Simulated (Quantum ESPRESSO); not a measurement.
Crystal: TiTe.

```
Ti Te
1.0
     3.63109    0.00000    0.00000
     0.00000    3.63109    0.00000
     0.00000    0.00000    3.63109
Ti Te
1 1
Direct
  0.00000 0.00000 0.00000
  0.50000 0.50000 0.50000
```

The cell comes from a database or a generator and needn't be the stable form of this composition.

Base run:

| Quantity | Value |
| --- | --- |
| Program | Quantum ESPRESSO 7.5 |
| Functional | RPBE |
| Potentials or basis | PseudoDojo 0.4.1 SR LDA standard |
| Cutoff | 1143 eV |
| Density cutoff | 4572 eV |
| k mesh | 5 × 5 × 5 |
| Occupations | gaussian, width 0.05 eV |
| Spin | collinear spin, ferromagnetic start |
| Starting moments | [2.0, 0.0] μB |
| Hubbard terms | Ti d U = 6 eV |

Its results: band gap on the k mesh none (metal or under the smearing width); pressure 0.3 GPa; net moment 2.19 μB per cell; site moments Ti +2.10; Te -0.34 μB.

Q: The run is repeated on the same cell with these changes: functional from RPBE to LDA. What comes out?

A: Band gap on the k mesh none (metal or under the smearing width); pressure -6.5 GPa; net moment 2.19 μB per cell; site moments Ti +2.04; Te -0.26 μB.

LDA binds more tightly than RPBE, so the same cell stands under less pressure.

Caveats: the U is typed as a test and isn't derived for this compound; the potentials were made for another functional, which shifts forces and pressure (some runs).

Wall times with 2 atoms in the input: LDA+U single point, 13 s; RPBE+U single point, 13 s. They ran on 2 MPI ranks of Intel Xeon 6975P-C (Granite Rapids). Launch command: `OMP_NUM_THREADS=1 mpirun -n 2 pw.x -nk 2 -in pw.in > pw.out`. Each time covers all that its run computed. The hosts were shared, so the times are rough.
